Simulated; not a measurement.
Free-standing sheets of the honeycomb type (trial structures, which may not exist), each relaxed and isolated along c. One member:

```yaml
crystal:
  lattice:
    - [4.93798, 0.00000, 0.00000]
    - [-2.46899, 4.27642, 0.00000]
    - [0.00000, 0.00000, 28.00000]
  periodic: [true, true, false]
  atoms:
    - { symbol: La, position: [0.33333, 0.66667, 0.50003] }
    - { symbol: As, position: [0.66667, 0.33333, 0.49997] }
```

Theory: DFT PBE+D3(BJ), scalar-relativistic, plane waves, PAW. Cutoff 420 eV, Γ-centred meshes, Gaussian smearing of 0.02 to 0.10 eV, no spin polarisation.

| sheet | atoms | top / bottom atoms | a (Å) | b (Å) | thickness (Å) |
| --- | --- | --- | --- | --- | --- |
| LaAs | 2 | La / As | 4.938 | 4.938 | 0.00 |
| LaN | 2 | N / La | 4.025 | 4.025 | 0.08 |
| LaP | 2 | La / P | 4.801 | 4.801 | 0.00 |
| LuBi | 2 | Lu / Bi | 4.918 | 4.918 | 0.72 |
| LuP | 2 | Lu / P | 4.461 | 4.461 | 0.00 |

Problem. What gaps do they have, and where do the levels lie against the vacuum (top / bottom face where they differ)?

Solution. 
```json
{"sheet": "LaAs", "gap": "1.21 eV", "gap with spin-orbit coupling": "1.16 eV", "valence top under vacuum (eV)": "3.69", "conduction bottom under vacuum (eV)": "2.48", "work function (eV)": ""}
{"sheet": "LaN", "gap": "none (metal or semimetal)", "gap with spin-orbit coupling": "none (metal or semimetal)", "valence top under vacuum (eV)": "", "conduction bottom under vacuum (eV)": "", "work function (eV)": "2.38 / 2.02"}
{"sheet": "LaP", "gap": "1.18 eV", "gap with spin-orbit coupling": "1.07 eV", "valence top under vacuum (eV)": "3.56", "conduction bottom under vacuum (eV)": "2.38", "work function (eV)": ""}
{"sheet": "LuBi", "gap": "1.14 eV", "gap with spin-orbit coupling": "0.83 eV", "valence top under vacuum (eV)": "3.81 / 5.40", "conduction bottom under vacuum (eV)": "2.68 / 4.26", "work function (eV)": ""}
{"sheet": "LuP", "gap": "1.76 eV", "gap with spin-orbit coupling": "1.75 eV", "valence top under vacuum (eV)": "4.68", "conduction bottom under vacuum (eV)": "2.92", "work function (eV)": ""}
```

Problem. If LaP and LuP are stacked with their vacuum levels aligned and no charge moved, which band alignment results?

Solution. LaP's valence top lies 1.11 eV above LuP's, and its conduction bottom 0.54 eV above: type II (staggered): holes would gather in LaP and electrons in LuP. A real stack adds strain and an interface dipole, and these are Kohn-Sham levels.

Sheets with gaps under 0.05 eV or doubtful band edges, and those with a partly filled f shell but no U, are left out.

Levels against the vacuum are without spin-orbit coupling. In sheets with La, Th or Ac empty f levels come out too low without a Hubbard U and can form the conduction band's edge or flat bands above it.

The faces of LaN, LuBi differ in their atoms, so a dipole across the sheet shifts one vacuum level against the other. Spin-orbit coupling narrows the gap most in LuBi, by 0.31 eV.

Wall-clock times with 2 atoms in the input: PBE+D3(BJ) single point (5 runs), 33 to 45 s each; PBE+D3(BJ) single point with spin-orbit coupling (5 runs), 91 s to 2.5 min each. They ran on 2 threads of Arm Neoverse V1. Launch command: `dft run input.yaml --threads 2 --pin off --max-ram 5632MiB --backend cpu --events-out ev --progress --plain --runs-dir out`. The times give a sense of scale, and aren't a controlled comparison. The hosts were shared, and the program was a development build.
